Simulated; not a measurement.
Below is a relaxed structure of Zr5TiN6. The cell was found from a structure generator's guess, not taken from experiment.

Method: DFT PBE, scalar-relativistic, plane waves, PAW. Cutoff 420 eV, Γ-centred mesh, Gaussian smearing, no spin polarisation.

```
Zr Ti N
1.0
     3.21948    0.00000    0.00000
     0.00000    3.21948    0.00000
     0.00000    0.00000   13.62876
Zr Ti N
5 1 6
Direct
  0.00000 0.00000 0.83147
  0.50000 0.50000 0.00000
  0.00000 0.00000 0.16853
  0.50000 0.50000 0.34040
  0.50000 0.50000 0.65960
  0.00000 0.00000 0.50000
  0.00000 0.00000 0.00000
  0.50000 0.50000 0.16957
  0.00000 0.00000 0.33908
  0.50000 0.50000 0.50000
  0.00000 0.00000 0.66092
  0.50000 0.50000 0.83043
```

Energies over the elements count from the elements' standard structures at the same level (N₂ as a molecule), with no fitted energy shifts.

Task: Find its symmetry and describe it.

Result: P4/mmm (No. 123), with Zr and Ti ordered on rock salt sites. Conventional cell: a = 3.219 Å, c = 13.629 Å. Zr on a site of symmetry 4mm is surrounded by 6 N at 2.28–2.32 Å and 12 Zr at 3.22–3.27 Å; Zr on a site of symmetry 4/mmm is surrounded by 6 N at 2.28–2.31 Å and 12 Zr at 3.22–3.23 Å; Ti is surrounded by 6 N at 2.19–2.28 Å and 8 Zr at 3.15 Å; N on a site of symmetry 4/mmm is surrounded by 6 Zr at 2.28–2.30 Å; 4 more sites not described.

Task: How far does it lie from the elements in energy?

Result: −1.70 eV/atom. A negative formation energy is needed for stability but isn't enough: competing phases decide.

Task: Is it a metal?

Result: Yes, bands cross the Fermi level on the 12×12×4 mesh.

The last run used a 12×12×4 mesh (in the run's order of axes) for its 12-atom cell and Gaussian smearing of 0.10 eV. A later test with randomly moved atoms came back to the same energy, though modes that don't fit the test's cell weren't probed.

Wall time of the runs with 12 atoms in the input, where recorded: PBE single point, 56 s; PBE cell relaxation (2 runs), 3.3 to 4.3 min each. They ran on one thread of Arm Neoverse V2. Launch command: `dft run input.yaml --threads 1 --pin off --max-ram 2560MiB --backend cpu --events-out ev --progress --plain --runs-dir out`. This isn't a like-for-like benchmark. The hosts were shared, so the times are rough. The program was a development build.
